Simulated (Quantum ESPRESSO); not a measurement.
# H on fcc sites of Pt(111): a series in the coverage, part 6 of 9

Aim: how the results for H on fcc sites of Pt(111) change with the coverage.

Quantum ESPRESSO 7.5; plane-wave DFT, PBE, GBRV ultrasoft pseudopotentials.

So far. Step 6 (SCF with pw.x, 0 ML): Inside the slab this potential holds the local part of the pseudopotentials, which can be repulsive at the nuclei; only its value in the vacuum has a meaning of its own. Step 7 (Relaxing the ions, 0.1111 ML): The relaxation lowers the energy by 3 meV an atom. On the free atoms the largest force ends at 0.031 eV/Å.

## Step 8: Self-consistent run, 0.1111 ML

m1.esm.in

```
&control
  prefix = 'm1.esm'
  outdir = './out'
  pseudo_dir = './pseudo'
  calculation = 'scf'
  tprnfor = .true.
/
&system
  ibrav = 0
  nat = 28
  ntyp = 2
  ecutwfc = 40
  ecutrho = 200
  occupations = 'smearing'
  smearing = 'mv'
  degauss = 0.02
  assume_isolated = 'esm'
  esm_bc = 'bc1'
/
&electrons
  conv_thr = 1e-07
  mixing_beta = 0.25
  electron_maxstep = 160
  mixing_mode = 'local-TF'
  mixing_ndim = 12
/
ATOMIC_SPECIES
  Pt  195.0840  pt_pbe_v1.4.uspp.F.UPF
  H   1.0080  h_pbe_v1.4.uspp.F.UPF
CELL_PARAMETERS angstrom
  8.41255678529642 0.00000000000000 0.00000000000000
  4.20627839264821 7.28548788684585 0.00000000000000
  0.00000000000000 0.00000000000000 19.52612243497535
ATOMIC_POSITIONS crystal
  Pt  0.000000000000 0.000000000000 -0.140520900700
  Pt  -0.000000000000 0.333333333300 -0.140520900700
  Pt  0.000000000000 0.666666666700 -0.140520900700
  Pt  0.333333333300 0.000000000000 -0.140520900700
  Pt  0.333333333300 0.333333333300 -0.140520900700
  Pt  0.333333333300 0.666666666700 -0.140520900700
  Pt  0.666666666700 0.000000000000 -0.140520900700
  Pt  0.666666666700 0.333333333300 -0.140520900700
  Pt  0.666666666700 0.666666666700 -0.140520900700
  Pt  0.111111111100 0.111111111100 -0.023262189500
  Pt  0.111111111100 0.444444444500 -0.023262189500
  Pt  0.111111111100 0.777777777800 -0.023262189500
  Pt  0.444444444500 0.111111111100 -0.023262189500
  Pt  0.444444444500 0.444444444500 -0.023262189500
  Pt  0.444444444500 0.777777777800 -0.023262189500
  Pt  0.777777777800 0.111111111100 -0.023262189500
  Pt  0.777777777800 0.444444444500 -0.023262189500
  Pt  0.777777777800 0.777777777800 -0.023262189500
  Pt  0.886518106500 0.886518106500 0.096331503600
  Pt  0.886518106500 0.226963787000 0.096331503600
  Pt  0.888689712800 0.555655143600 0.095089831100
  Pt  0.226963787000 0.886518106500 0.096331503600
  Pt  0.222901030900 0.222901030900 0.094682152600
  Pt  0.222901030900 0.554197938300 0.094682152600
  Pt  0.555655143600 0.888689712800 0.095089831100
  Pt  0.554197938300 0.222901030900 0.094682152600
  Pt  0.555655143600 0.555655143600 0.095089831100
  H   0.000000000000 0.000000000000 0.140520900700
K_POINTS automatic
  3 3 1 0 0 0
```

Run with:

```console
OMP_NUM_THREADS=1 mpirun -n 16 pw.x -nk 1 -in m1.esm.in > m1.esm.out
```

What it wrote:

```text
[banner, memory and clock lines left out]
Program PWSCF v.7.5 starts
[...]
Message from routine setup:
[...]
number of electrons       =       433.00
     number of Kohn-Sham states=          260
     kinetic-energy cutoff     =      40.0000  Ry
     charge density cutoff     =     200.0000  Ry
[...]
number of k points=     3  Marzari-Vanderbilt smearing, width (Ry)=  0.0200
[...]
Dense  grid:   385649 G-vectors     FFT dimensions: (  72,  72, 180)
[...]
negative rho (up, down):  5.015E+00 0.000E+00
     Starting wfcs are  325 randomized atomic wfcs
[...]
negative rho (up, down):  4.947E+00 0.000E+00
[...]
estimated scf accuracy    <      33.37601104 Ry
[...]
negative rho (up, down):  4.937E+00 0.000E+00
[...]
estimated scf accuracy    <      20.38553172 Ry
[...]
negative rho (up, down):  5.055E+00 0.000E+00
[...]
estimated scf accuracy    <       2.43666269 Ry
[...]
negative rho (up, down):  5.063E+00 0.000E+00
[...]
estimated scf accuracy    <       1.52004092 Ry
[...]
negative rho (up, down):  5.074E+00 0.000E+00
[...]
estimated scf accuracy    <       0.25870574 Ry
[...]
negative rho (up, down):  5.098E+00 0.000E+00
[...]
estimated scf accuracy    <       0.28533423 Ry
[...]
negative rho (up, down):  5.127E+00 0.000E+00
[...]
estimated scf accuracy    <       0.36698103 Ry
[...]
negative rho (up, down):  5.118E+00 0.000E+00
[...]
estimated scf accuracy    <       0.17029776 Ry
[...]
negative rho (up, down):  5.096E+00 0.000E+00
[...]
estimated scf accuracy    <       0.11011540 Ry
[...]
negative rho (up, down):  4.928E+00 0.000E+00
[...]
estimated scf accuracy    <       0.09338046 Ry
[...]
negative rho (up, down):  4.831E+00 0.000E+00
[...]
estimated scf accuracy    <       0.13301266 Ry
[...]
negative rho (up, down):  4.758E+00 0.000E+00
[...]
estimated scf accuracy    <       0.13777266 Ry
[...]
negative rho (up, down):  4.759E+00 0.000E+00
[...]
estimated scf accuracy    <       0.01760157 Ry
[...]
negative rho (up, down):  4.703E+00 0.000E+00
[...]
estimated scf accuracy    <       0.02452096 Ry
[...]
negative rho (up, down):  4.671E+00 0.000E+00
[...]
estimated scf accuracy    <       0.17611178 Ry
[...]
negative rho (up, down):  4.662E+00 0.000E+00
[...]
estimated scf accuracy    <       0.13961348 Ry
[...]
negative rho (up, down):  4.666E+00 0.000E+00
[...]
estimated scf accuracy    <       0.11007165 Ry
[...]
negative rho (up, down):  4.663E+00 0.000E+00
[...]
estimated scf accuracy    <       0.05355206 Ry
[...]
negative rho (up, down):  4.662E+00 0.000E+00
[...]
estimated scf accuracy    <       0.02806301 Ry
[...]
negative rho (up, down):  4.662E+00 0.000E+00
[...]
estimated scf accuracy    <       0.01973757 Ry
[...]
negative rho (up, down):  4.663E+00 0.000E+00
[...]
estimated scf accuracy    <       0.01822034 Ry
[...]
negative rho (up, down):  4.649E+00 0.000E+00
[...]
estimated scf accuracy    <       0.02164879 Ry
[...]
negative rho (up, down):  4.647E+00 0.000E+00
[...]
estimated scf accuracy    <       0.00106820 Ry
[...]
negative rho (up, down):  4.647E+00 0.000E+00
[...]
estimated scf accuracy    <       0.00524096 Ry
[...]
negative rho (up, down):  4.649E+00 0.000E+00
[...]
estimated scf accuracy    <       0.00216562 Ry
[...]
negative rho (up, down):  4.647E+00 0.000E+00
[...]
estimated scf accuracy    <       0.00162841 Ry
[...]
negative rho (up, down):  4.645E+00 0.000E+00
[...]
estimated scf accuracy    <       0.00387308 Ry
[...]
negative rho (up, down):  4.645E+00 0.000E+00
[...]
estimated scf accuracy    <       0.01003429 Ry
[...]
negative rho (up, down):  4.645E+00 0.000E+00
[...]
estimated scf accuracy    <       0.00745502 Ry
[...]
negative rho (up, down):  4.646E+00 0.000E+00
[...]
estimated scf accuracy    <       0.01108759 Ry
[...]
negative rho (up, down):  4.648E+00 0.000E+00
[...]
estimated scf accuracy    <       0.00113915 Ry
[...]
negative rho (up, down):  4.647E+00 0.000E+00
[...]
estimated scf accuracy    <       0.00026143 Ry
[...]
negative rho (up, down):  4.647E+00 0.000E+00
[...]
estimated scf accuracy    <       0.00013333 Ry
[...]
negative rho (up, down):  4.648E+00 0.000E+00
[...]
estimated scf accuracy    <       0.00018883 Ry
[...]
negative rho (up, down):  4.648E+00 0.000E+00
[...]
estimated scf accuracy    <       0.00010931 Ry
[...]
negative rho (up, down):  4.648E+00 0.000E+00
[...]
estimated scf accuracy    <       0.00024247 Ry
[...]
negative rho (up, down):  4.648E+00 0.000E+00
[...]
estimated scf accuracy    <       0.00000460 Ry
[...]
negative rho (up, down):  4.648E+00 0.000E+00
[...]
estimated scf accuracy    <       0.00000411 Ry
[...]
negative rho (up, down):  4.648E+00 0.000E+00
[...]
estimated scf accuracy    <       0.00000248 Ry
[...]
negative rho (up, down):  4.648E+00 0.000E+00
[...]
estimated scf accuracy    <       0.00000115 Ry
[...]
negative rho (up, down):  4.648E+00 0.000E+00
[...]
estimated scf accuracy    <       0.00000030 Ry
[...]
negative rho (up, down):  4.648E+00 0.000E+00
[...]
the Fermi energy is    -5.7556 ev
!    total energy              =   -5689.10323085 Ry
     estimated scf accuracy    <       0.00000002 Ry
     smearing contrib. (-TS)   =       0.00054396 Ry
     internal energy E=F+TS    =   -5689.10377481 Ry
[...]
one-electron contribution =   44561.21128454 Ry
     hartree contribution      =  -22329.25998333 Ry
     xc contribution           =   -1534.97994392 Ry
     ewald contribution        =  -26386.07513210 Ry
     convergence has been achieved in  42 iterations
     negative rho (up, down):  4.648E+00 0.000E+00
[...]
Total force =     0.017074     Total SCF correction =     0.000639
[...]
```

Wall time 7.9 min (16 MPI ranks of Arm Neoverse V2, shared host); peak memory 3.9 GiB.

This step gave:

```
free energy                                                    : -77404.1927 eV
Fermi energy                                                   : -5.756 eV
vacuum line at the lower end of the cell, over the Fermi level : 5.773 eV
vacuum line at the upper end of the cell, over the Fermi level : 5.738 eV
```

Inside the slab this potential holds the local part of the pseudopotentials, which can be repulsive at the nuclei; only its value in the vacuum has a meaning of its own.

[end of part 6 of 9]

[Logs are printed without paths, hosts, clocks, repeated set-up lines and the standing remarks that a program may print on its own settings, such as how far it seeks lower states.]

[Hosts, paths, dates, database ids (printed as entryN), source tags and the programs' standing remarks are cut or masked in the printed files.]

[Maps of the electrostatic potential energy from the unnamed code leave out the sawtooth potential of an applied field or a dipole correction, so their vacuum need not be flat; planar profiles and work functions include it.]
